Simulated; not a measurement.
¹⁷O NMR of the central transition in LuPO4

Cell: an entry of the Crystallography Open Database (COD) (the cell was measured well above room temperature) whose atoms were relaxed with PBE, the cell held.

Space group I4_1/amd:1 (No. 141); a = 6.7951, c = 5.9618 Å.

```
site  Wyckoff  site symmetry       x       y       z
  Lu       4a           -4m2  0.0000  0.5000  0.2500
   P       4b           -4m2  0.0000  0.0000  0.5000
   O      16h            .m.  0.0000  0.1776  0.3371
```

One atom of each set is listed; the run and its k-mesh use a cell of 12 atoms with edges of 5.65, 5.65, 5.65 Å.

Level of theory: DFT, r2SCAN, plane waves and PAW (field gradients read without the response of the frozen cores, which leaves them typically 4 to 6 % off), scalar-relativistic, 500 eV cutoff, Γ-centred 5×5×5 k-points, Fermi–Dirac smearing 0.02 eV.

¹⁷O has I = 5/2 and Q = -25.58 mb (Pyykkö 2018); at 11.7 T its Larmor frequency is ν₀ = 67.6 MHz. Only the quadrupole interaction is simulated: positions count from each site's isotropic chemical shift, and J coupling is left out, as are shift anisotropy and dipolar coupling, which fast spinning averages.

**Question.** Give C_Q, η, the quadrupolar product P_Q = |C_Q|(1 + η²/3)^½, the second-order isotropic shift and the breadth of the pattern (fast magic-angle spinning) for each O site.

**Answer.** 

```tsv
site	first shell	C_Q (MHz)	η	P_Q (MHz)	δ_QIS (ppm)	breadth (kHz)
O	1 P at 1.55 Å, 2 Lu at 2.25–2.34 Å	-6.01	0.18	6.04	-47.9	7.29
```

δ_QIS = −(ν_Q²/30ν₀²)[I(I+1) − 3/4](1 + η²/3) × 10⁶ ppm with ν_Q = 3|C_Q|/[2I(2I−1)]; it falls as 1/B₀² in ppm, and the breadth as 1/B₀ in kHz.

At O V_zz points along its shortest bond, to P (within 4°).

The largest force is 0.5 eV/Å, so the atoms aren't at the calculated equilibrium and relaxing them would move these values. Without spin–orbit coupling the gradients at and beside Lu can be off by some per cent, at some sites by more.

Cost: the run behind this (12 atoms in its input) took 15 s (wall time) on one thread of Intel Xeon 6975P-C (Granite Rapids), with a peak memory of 0.94 GiB. Launch command: `dft run input.yaml --threads 1 --pin off --max-ram 3072MiB --backend cpu --events-out ev --progress --plain --runs-dir out`. The host was shared, and the program was a development build.
